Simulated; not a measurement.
## CuNi and its competing phases

The calculation used DFT PBE, scalar-relativistic, plane waves, PAW. All cells share a 420 eV cutoff and Γ-centred k meshes spaced at most about 0.3 Å⁻¹ (about 0.25 or finer for metals, 2π included). No cell keeps a magnetic moment.

The zero of energy is the elements' standard structures at the same level; no fitted shifts are applied.

Temperature and zero-point effects are left out. Spin polarisation was left out, though Ni can carry moments; a magnetic state may lie lower.

The competitors are the elements and 3 reference phases of this chemical system (from databases or known types: Cu3Ni, CuNi, CuNi3), relaxed at the same level; other known phases may be missing.

The candidate was reached from: Cu/Ni ordered on a cell of Cu.

```xyz
2
Lattice="2.5082 0.0000 0.0000 0.0000 2.5082 0.0000 0.0000 0.0000 3.6036" Properties=species:S:1:pos:R:3 pbc="T T T"
Cu    1.2541    1.2541    1.8018
Ni    0.0000    0.0000    0.0000
```

Question: Where does it stand against these competitors?

Answer: Not stable. Its formation energy is 0.052 eV/atom. The lowest competing mixture at this composition is this:

```csv
phase,space group,source,share of atoms,ΔE_f (eV/atom)
Cu,-,element,0.5000,-0.0001
Ni,-,element,0.5000,-0.0004
```

The lowest database cells of Cu (-0.0001) and Ni (-0.0004) lie slightly below the reference, hence the non-zero entries.

The mixture lies at 0.000 eV/atom, and the candidate lies 52 meV/atom above it. The candidate matches no cell in the subsets of the Crystallography Open Database and the Materials Project at hand. It is metastable at best. Checks: no imaginary mode at Γ (other wave vectors untested). It has the CuAu (L1_0) type.
